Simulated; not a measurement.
# LiF: a single-point run

Aim: a sound single-point run of LiF. The structure is shown as the input types it. The cell is built on a prototype (NiAs type) and needn't be the phase found in nature.

Program: an electronic-structure code. Level of theory: density functional or hybrid calculation with the settings of its input, plane waves (as first typed). These are calculated values, not measurements.

**1. Starting point**

It takes space group P6_3/mmc (No. 194, hexagonal). The conventional cell has a = 2.776 Å, b = 2.776 Å, c = 4.783 Å, α = 90.00°, β = 90.00°, γ = 120.00°. Li (site symmetry -3m) has 6 F at 2.00 Å as nearest neighbours. Around F (site symmetry -6m2) lie 6 Li at 2.00 Å.

Structure file:

```cif
data_structure
_symmetry_space_group_name_H-M 'P 1'
_symmetry_Int_Tables_number 1
_cell_length_a 2.7757
_cell_length_b 2.7757
_cell_length_c 4.7827
_cell_angle_alpha 90.000
_cell_angle_beta 90.000
_cell_angle_gamma 120.000
_cell_volume 31.91
loop_
_atom_site_label
_atom_site_type_symbol
_atom_site_fract_x
_atom_site_fract_y
_atom_site_fract_z
_atom_site_occupancy
Li1 Li 0.00000 0.00000 0.00000 1
Li2 Li 0.00000 0.00000 0.50000 1
F1 F 0.33333 0.66667 0.25000 1
F2 F 0.66667 0.33333 0.75000 1
```

**2. The calculation**

The input, input.yaml:

```yaml
crystal:
  lattice:
    - [2.7757075659, 0.0, 0.0]
    - [-1.3878537829, 2.4038332655, 0.0]
    - [0.0, 0.0, 4.782693844]
  atoms:
    - { symbol: Li, position: [0.0, 0.0, 0.0] }
    - { symbol: Li, position: [0.0, 0.0, 0.5] }
    - { symbol: F, position: [0.3333333333, 0.6666666667, 0.25] }
    - { symbol: F, position: [0.6666666667, 0.3333333333, 0.75] }
kpoints:
  mp_grid: { grid: [9, 9, 4] }
hamiltonian:
  xc: pbe
scf:
  occupations: { method: fixed }
  n_extra_bands: 5
  max_iter: 79
output:
  forces: true
  stress: true
  eigenvalues: true
basis:
  ecutrho_ratio: 1
```

Launch:

```
dft run input.yaml --threads 4 --pin off --max-ram 3686MiB --backend cpu --events-out ev --progress --plain --runs-dir out
```

Q: Will this input give a usable result? If not, why, and what should change?

The program finished normally, with warnings (cutoff below recommended). Its log warns: «basis.ecutrho_ratio = 1 (ecutrho = 420 eV) is below the records' recommended 1680 eV»

The suspect setting: basis.ecutrho_ratio is 1. The grid or cutoff for the density and potential is too coarse for the wavefunction basis: a density holds Fourier components up to twice the waves' wavevector.

To check: delete basis.ecutrho_ratio (the default then holds).

Time and hardware: of two timed runs behind this (inputs of 4 atoms), the shorter took 0.74 s of wall time and the longer 0.75 s, on 4 threads of Arm Neoverse N1. Of these: PBE single point, 0.75 s. The hosts were shared, so the times are rough. The program was a development build.
